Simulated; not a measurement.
# Mg started on a B site in wurtzite BN, 96 atoms, charge −1

All numbers come from an electronic-structure code (PAW, plane waves, no spin–orbit coupling) at the single k point (¼, ¼, ¼) without its symmetry partners. The atoms were relaxed with PBEsol in a fixed cell; other functionals are single points on those atoms unless said otherwise. The valence top and gap of the host come from its small cell on a dense mesh, with the band extrema sought between the mesh points, lined up by the mean potential, PBEsol gap 4.96 eV, HSE06 gap 6.52 eV. The charge correction uses an assumed dielectric constant of 7.

Relaxed structure:

```yaml
crystal:
  lattice:
    - [7.62299, 0.00000, 0.00000]
    - [0.00000, 8.80227, 0.00000]
    - [0.00000, 0.00000, 8.40658]
  atoms:
    - { symbol: B, position: [0.00022, 0.16730, 0.00046] }
    - { symbol: B, position: [0.00020, 0.16690, 0.49985] }
    - { symbol: B, position: [0.33292, 0.16611, 0.00140] }
    - { symbol: B, position: [0.32825, 0.16493, 0.49830] }
    - { symbol: B, position: [0.16600, 0.41706, 0.00126] }
    - { symbol: B, position: [0.16490, 0.41380, 0.49849] }
    - { symbol: B, position: [0.00022, 0.66661, 0.99972] }
    - { symbol: B, position: [0.00020, 0.66537, 0.49942] }
    - { symbol: B, position: [0.66753, 0.16610, 0.00143] }
    - { symbol: B, position: [0.67219, 0.16495, 0.49828] }
    - { symbol: B, position: [0.50021, 0.41724, 0.00541] }
    - { symbol: B, position: [0.33284, 0.66834, 0.00114] }
    - { symbol: B, position: [0.33421, 0.67341, 0.49805] }
    - { symbol: B, position: [0.16645, 0.91716, 0.99984] }
    - { symbol: B, position: [0.16414, 0.91694, 0.50019] }
    - { symbol: B, position: [0.83444, 0.41706, 0.00128] }
    - { symbol: B, position: [0.83545, 0.41369, 0.49847] }
    - { symbol: B, position: [0.66762, 0.66834, 0.00114] }
    - { symbol: B, position: [0.66635, 0.67341, 0.49807] }
    - { symbol: B, position: [0.50022, 0.91757, 0.00009] }
    - { symbol: B, position: [0.50022, 0.91941, 0.49962] }
    - { symbol: B, position: [0.83400, 0.91717, 0.99986] }
    - { symbol: B, position: [0.83628, 0.91696, 0.50020] }
    - { symbol: B, position: [0.16585, 0.08268, 0.25065] }
    - { symbol: B, position: [0.16679, 0.08399, 0.75029] }
    - { symbol: B, position: [0.00011, 0.33481, 0.25106] }
    - { symbol: B, position: [0.00016, 0.33412, 0.75025] }
    - { symbol: B, position: [0.50014, 0.08352, 0.25033] }
    - { symbol: B, position: [0.50017, 0.08422, 0.74956] }
    - { symbol: B, position: [0.32765, 0.33042, 0.25065] }
    - { symbol: B, position: [0.33448, 0.33427, 0.75634] }
    - { symbol: B, position: [0.16695, 0.58381, 0.25015] }
    - { symbol: B, position: [0.16730, 0.58354, 0.74930] }
    - { symbol: B, position: [0.00016, 0.83282, 0.25004] }
    - { symbol: B, position: [0.00016, 0.83333, 0.75006] }
    - { symbol: B, position: [0.83447, 0.08270, 0.25067] }
    - { symbol: B, position: [0.83353, 0.08398, 0.75029] }
    - { symbol: B, position: [0.67260, 0.33042, 0.25067] }
    - { symbol: B, position: [0.66589, 0.33423, 0.75638] }
    - { symbol: B, position: [0.50016, 0.59099, 0.25035] }
    - { symbol: B, position: [0.50019, 0.58315, 0.75611] }
    - { symbol: B, position: [0.33216, 0.83504, 0.25043] }
    - { symbol: B, position: [0.33346, 0.83384, 0.74994] }
    - { symbol: B, position: [0.83339, 0.58386, 0.25014] }
    - { symbol: B, position: [0.83308, 0.58355, 0.74931] }
    - { symbol: B, position: [0.66816, 0.83507, 0.25044] }
    - { symbol: B, position: [0.66687, 0.83385, 0.74995] }
    - { symbol: Mg, position: [0.50006, 0.41922, 0.49712] }
    - { symbol: N, position: [0.00020, 0.16741, 0.18773] }
    - { symbol: N, position: [0.00023, 0.16720, 0.68758] }
    - { symbol: N, position: [0.33292, 0.16442, 0.18623] }
    - { symbol: N, position: [0.33317, 0.16727, 0.68802] }
    - { symbol: N, position: [0.16508, 0.41796, 0.18606] }
    - { symbol: N, position: [0.16759, 0.41684, 0.68814] }
    - { symbol: N, position: [0.00023, 0.66702, 0.18694] }
    - { symbol: N, position: [0.00023, 0.66675, 0.68691] }
    - { symbol: N, position: [0.66748, 0.16441, 0.18624] }
    - { symbol: N, position: [0.66727, 0.16724, 0.68801] }
    - { symbol: N, position: [0.50020, 0.41741, 0.19264] }
    - { symbol: N, position: [0.50025, 0.41725, 0.71571] }
    - { symbol: N, position: [0.33126, 0.66917, 0.18597] }
    - { symbol: N, position: [0.33396, 0.66760, 0.68775] }
    - { symbol: N, position: [0.16581, 0.91707, 0.18672] }
    - { symbol: N, position: [0.16625, 0.91700, 0.68779] }
    - { symbol: N, position: [0.83530, 0.41801, 0.18608] }
    - { symbol: N, position: [0.83284, 0.41680, 0.68817] }
    - { symbol: N, position: [0.66917, 0.66919, 0.18599] }
    - { symbol: N, position: [0.66650, 0.66762, 0.68775] }
    - { symbol: N, position: [0.50021, 0.91695, 0.18742] }
    - { symbol: N, position: [0.50021, 0.91749, 0.68713] }
    - { symbol: N, position: [0.83462, 0.91707, 0.18674] }
    - { symbol: N, position: [0.83417, 0.91701, 0.68779] }
    - { symbol: N, position: [0.16285, 0.07929, 0.43782] }
    - { symbol: N, position: [0.16618, 0.08342, 0.93742] }
    - { symbol: N, position: [0.00004, 0.33487, 0.43851] }
    - { symbol: N, position: [0.00015, 0.33360, 0.93737] }
    - { symbol: N, position: [0.50011, 0.08448, 0.43698] }
    - { symbol: N, position: [0.50015, 0.08386, 0.93710] }
    - { symbol: N, position: [0.30615, 0.31844, 0.42702] }
    - { symbol: N, position: [0.33128, 0.33249, 0.94327] }
    - { symbol: N, position: [0.16790, 0.58352, 0.43676] }
    - { symbol: N, position: [0.16693, 0.58382, 0.93684] }
    - { symbol: N, position: [0.00016, 0.83107, 0.43723] }
    - { symbol: N, position: [0.00015, 0.83331, 0.93714] }
    - { symbol: N, position: [0.83745, 0.07935, 0.43784] }
    - { symbol: N, position: [0.83412, 0.08342, 0.93743] }
    - { symbol: N, position: [0.69407, 0.31841, 0.42702] }
    - { symbol: N, position: [0.66905, 0.33246, 0.94332] }
    - { symbol: N, position: [0.50023, 0.61525, 0.42663] }
    - { symbol: N, position: [0.50016, 0.58653, 0.94312] }
    - { symbol: N, position: [0.32967, 0.83941, 0.43762] }
    - { symbol: N, position: [0.33324, 0.83461, 0.93717] }
    - { symbol: N, position: [0.83244, 0.58364, 0.43678] }
    - { symbol: N, position: [0.83339, 0.58382, 0.93685] }
    - { symbol: N, position: [0.67064, 0.83949, 0.43761] }
    - { symbol: N, position: [0.66705, 0.83462, 0.93718] }
```

Chemical potentials μ are those of reference phases of the elements at zero temperature by the same functional (the usual solids, diamond for C, grey Sn, and the molecules H2, N2, O2, F2, Cl2, Br2 and S8).

```tsv
functional	E(defect) − E(host) − Σ nμ + q·E_VBM (eV)	monopole (eV)	alignment (eV)	formation energy at E_F = VBM (eV)	moment (μB)	wall time, shared host
PBEsol	6.72	0.35	-0.06	7.01	0 (no spin)	46 s on 8 threads of Neoverse-V1 (relaxation)
```

Q: Estimate the formation energy and moment that HSE06 gives on these atoms.

A: 7.78 eV at E_F = VBM (7.48 eV before the monopole term 0.35 eV and the alignment -0.05 eV), moment 0 (no spin).

HSE06 one-electron levels near the gap (the ten most localised at most), from the host's valence top, not corrected for the charge's images:

```csv
level (eV),spin,filling,atoms sharing it,element of the atom with most weight
-0.17,both,2.00,19.5,N
0.14,both,2.00,13.0,N
```

All elements are taken at their own reference at once; growth conditions shift these energies, within the limits that competing phases set.

One k point and a cell of this size can leave errors of several tenths of an eV in such numbers.
